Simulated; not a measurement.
Level of theory: DFT PBE, scalar-relativistic, plane waves, PAW. Settings: cutoff 420 eV, Γ-centred meshes spaced at most about 0.3 Å⁻¹, and about 0.25 Å⁻¹ or finer for metals (2π included), Gaussian smearing. No spin polarisation.

Temperature and zero-point effects are left out.

Compare these two cells of Sb3Se2, each relaxed at this level.

A.

```
CELL_PARAMETERS angstrom
2.06710 1.19344 9.64952
-2.06710 1.19344 9.64952
0.00000 -2.38689 9.64952
ATOMIC_POSITIONS crystal
Sb 0.80495 0.80495 0.80495
Sb 0.19506 0.19506 0.19506
Sb 0.00000 0.00000 0.00000
Se 0.39050 0.39050 0.39050
Se 0.60950 0.60950 0.60950
```

B.

```
CELL_PARAMETERS angstrom
2.11160 1.21913 8.93191
-2.11160 1.21913 8.93191
0.00000 -2.43826 8.93191
ATOMIC_POSITIONS crystal
Sb 0.40371 0.40371 0.40371
Sb 0.59629 0.59629 0.59629
Sb 0.00000 0.00000 0.00000
Se 0.79543 0.79543 0.79543
Se 0.20457 0.20457 0.20457
```

Problem. Which arrangement of the elements on these sites is preferred, and by what margin?

Solution. A is lower, by 100 meV/atom. The two share one framework of sites and differ in which element sits where. A has the anti-tetradymite type, space group R-3m (No. 166), 28.6 Å³/atom and no gap on its mesh; B has space group R-3m (No. 166), 27.6 Å³/atom and no gap. Counting Se atoms around Sb (those within 1.25 times the shortest such distance or 1.15 times the sum of covalent radii, 1.27 where that leaves under three; the shortest distance is added where it exceeds 1.18 times the sum of covalent radii; a slash parts the counts of unlike sites), A has Sb 3 from 3.3 Å/6 and B has Sb 3/6 from 4.2 Å. A holds Sb–Sb nets (shortest 2.90 Å); in B the shortest Sb–Sb distance is 3.08 Å, near bonding range too. The lower one is the more open, so pressure narrows the difference. Both come from invented guesses.

Spin–orbit coupling, which can matter for Sb, is left out. In R-3m at 28.6 Å³/atom, R-3m at 27.6 Å³/atom an odd number of electrons in the primitive cell allows no gap without spin; a larger cell or a magnetic state could open one.
